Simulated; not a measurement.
# InAs: the cost of one run

Method: DFT PBE+D3(BJ), scalar-relativistic, plane waves, PAW.

25 further runs of the same task are left out: 25 set aside as unsound or not needed.

## Step 1: The starting structure

The structure is monoclinic, space group Cm (No. 8). Conventional cell: a = 7.509 Å, b = 4.335 Å, c = 18.839 Å, α = 90.00°, β = 90.00°, γ = 90.00°. Around In (site symmetry m) lie 3 As at 2.59 Å. As (site symmetry m) is surrounded by 3 In at 2.59 Å.

Structure file:

```cif
data_structure
_symmetry_space_group_name_H-M 'Cm'
_symmetry_Int_Tables_number 8
_cell_length_a 7.5091
_cell_length_b 4.3354
_cell_length_c 18.8391
_cell_angle_alpha 90.000
_cell_angle_beta 90.000
_cell_angle_gamma 90.000
_cell_volume 613.29
loop_
_atom_site_label
_atom_site_type_symbol
_atom_site_symmetry_multiplicity
_atom_site_Wyckoff_symbol
_atom_site_fract_x
_atom_site_fract_y
_atom_site_fract_z
_atom_site_occupancy
In1 In 2 a 0.83333 0.50000 0.27440 1
As1 As 2 a 0.16667 0.50000 0.23887 1
In2 In 2 a 0.38889 0.50000 0.50688 1
As2 As 2 a 0.72222 0.50000 0.47134 1
```

This is the geometry of the first run shown, built on a cell relaxed beforehand with the same method.

## Step 2: The scan

Atoms count from 1 in the order of the input.

The upper layer of a bilayer is slid along a line and lifted, both layers rigid.

- slide of the upper layer along the long diagonal of the hexagonal surface cell, from As4 above In1: 9 values from 0.00 to 6.67 Å, periodic
- distance between the facing planes of atoms: 6 values from 3.44 to 5.24 Å

Nothing else is relaxed. Energies count from the two layers apart. Points are written as (first, second).

## Step 3: The run at (6.67 Å, 3.71 Å)

The cell repeats along c, and a dipole correction in the vacuum removes the field between the copies.

Contents of input.yaml:

```yaml
crystal:
  lattice:
    - [4.3353559979, 0.0, 0.0]
    - [-2.167677999, 3.7545284287, 0.0]
    - [0.0, 0.0, 18.839061543]
  atoms:
    - { symbol: In, position: [0.3333333333, 0.6666666667, 0.2744048986] }
    - { symbol: As, position: [0.6666666667, 0.3333333333, 0.2388654015] }
    - { symbol: In, position: [0.8888888889, 0.1111111111, 0.5068756488] }
    - { symbol: As, position: [1.2222222222, -0.2222222222, 0.4713361518] }
basis:
  ecutwfc: 420
kpoints:
  mp_grid: { grid: [6, 6, 1] }
hamiltonian:
  xc: pbe
  pseudopotentials: { kind: paw, paw: { folder: soft_1 } }
  dispersion: d3bj
scf:
  occupations: { method: gaussian, width: 0.05 }
output:
  forces: true
  eigenvalues: true
efield:
  axis: 3
  dipole_correction: true
  ramp_width: 0.04
```

Started as:

```console
$ dft run input.yaml --threads 1 --pin off --max-ram 3072MiB --backend cpu --events-out ev --progress --plain --runs-dir out
```

What time and memory should one allow on 1 thread of Intel Xeon Platinum 8488C (Sapphire Rapids), shared host?

About 12 s, with a peak of 0.52 GiB.
